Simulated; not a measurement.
Te and S on the sites of rock salt: ordering energies of Sn₃TeS₂

All numbers below come from an electronic-structure code, DFT PBE, scalar-relativistic, plane waves, PAW. All cells share a 420 eV cutoff and Γ-centred k meshes spaced at most about 0.3 Å⁻¹ (about 0.25 or finer for metals, 2π included). No spin polarisation.

These are static total energies at zero pressure. Each row is a relaxed arrangement of Te and S on shared sites of the rock salt type. The column n gives the unlike atoms among the 12 nearest shared sites, averaged over those sites; energies count from the lowest row.

```json
{"row": "1", "space group": "Cm (No. 8)", "source": "invented", "atoms": "6", "n (of 12)": "4.00", "V (Å³/atom)": "27.96", "gap on mesh (eV)": "0.12", "ΔE (meV/atom)": "0.0"}
{"row": "2", "space group": "I4/mmm (No. 139)", "source": "invented", "atoms": "6", "n (of 12)": "5.33", "V (Å³/atom)": "27.91", "gap on mesh (eV)": "0.02", "ΔE (meV/atom)": "?"}
{"row": "3", "space group": "Immm (No. 71)", "source": "invented", "atoms": "6", "n (of 12)": "6.67", "V (Å³/atom)": "27.66", "gap on mesh (eV)": "0.05", "ΔE (meV/atom)": "28.9"}
```

The cell of row 2:

```
CELL_PARAMETERS angstrom
-2.15251 2.15251 9.03659
2.15251 -2.15251 9.03659
2.15251 2.15251 -9.03659
ATOMIC_POSITIONS crystal
Sn 0.17558 0.17558 0.00000
Sn 0.82442 0.82442 0.00000
Sn 0.50000 0.50000 0.00000
Te 0.00000 0.00000 0.00000
S 0.33264 0.33264 0.00000
S 0.66736 0.66736 0.00000
```

Question: Take rows 1 and 3 to fix a model with nearest pairs alone, and estimate the missing value.

Answer: The slope is (28.9 − 0.0)/(6.67 − 4.00) = 10.8 meV/atom for each unlike neighbour. At n = 5.33 that gives 0.0 + (10.8) × (5.33 − 4.00) = 14.4 meV/atom. The computed value is 46.3 meV/atom, so the model is off by -31.9. Nearest pairs aren't enough here: farther pairs and the strain of relaxing around atoms of unlike size count too.

The k mesh leaves some 4 meV/atom of noise in the energy of each metallic cell. Spin–orbit coupling, which can matter for Te, is left out. Kohn–Sham gaps at this level usually fall short of measured ones. The missing spin–orbit coupling can work the other way here. Only small cells were tried; in real samples the shared sites are often disordered. Some types were kept out of the candidates beforehand, so the set may lack a known form.
